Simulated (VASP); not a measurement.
CuI:

```xyz
2
Lattice="0.0000 2.8702 2.8702 2.8702 0.0000 2.8702 2.8702 2.8702 0.0000" Properties=species:S:1:pos:R:3 pbc="T T T"
Cu    0.0000    0.0000    0.0000
I     2.8702    2.8702    2.8702
```

The cell was built by a generator and needn't be a form met in nature.

| Quantity | Value |
| --- | --- |
| Program | VASP 6.6.1 |
| Task | relaxation of cell and atoms |
| Functional | LDA |
| Potentials or basis | VASP PAW LDA potentials, release 64 (Cu, I) |
| Cutoff | 600 eV |
| k mesh | 8 × 8 × 8 |
| Occupations | fermi-dirac, width 0.02 eV |
| Spin | no spin polarisation |

At the start: pressure -5.6 GPa; volume 23.64 Å³/atom.

**Question.** Where does the relaxation end?

**Answer.** Over 10 steps the energy falls by 49.6 meV/atom and the volume is 21.14 Å³/atom (-10.6 %); space group Fm-3m (No. 225, to 0.05 Å).

The path:
```csv
step,energy change (eV),largest force (eV/Å),pressure (GPa),volume (Å³)
1,0.0000,0.0000,-5.60,47.29
2,-0.0987,0.0000,0.52,41.86
3,-0.0993,0.0000,0.06,42.19
4,-0.0993,0.0000,-0.11,42.28
5,-0.0993,0.0000,-0.12,42.28
6,-0.0993,0.0000,-0.11,42.28
7,-0.0993,0.0000,-0.10,42.28
8,-0.0993,0.0000,-0.09,42.28
9,-0.0993,0.0000,-0.08,42.28
10,-0.0993,0.0000,-0.04,42.28
```

Final structure:
```cif
data_structure
_symmetry_space_group_name_H-M 'P 1'
_symmetry_Int_Tables_number 1
_cell_length_a 3.9102
_cell_length_b 3.9102
_cell_length_c 3.9102
_cell_angle_alpha 60.000
_cell_angle_beta 60.000
_cell_angle_gamma 60.000
_cell_volume 42.28
loop_
_atom_site_label
_atom_site_type_symbol
_atom_site_fract_x
_atom_site_fract_y
_atom_site_fract_z
_atom_site_occupancy
Cu1 Cu 0.00000 0.00000 0.00000 1
I1 I 0.50000 0.50000 0.50000 1
```

Caveat: the run has no spin polarisation.

Cost: the LDA cell relaxation behind this (2 atoms in its input) took 50 s of wall time on one MPI rank of Intel Xeon Platinum 8488C (Sapphire Rapids). The command was `mpirun -np 1 vasp_std > vasp.out`. The host was shared with other jobs, which can slow a run.
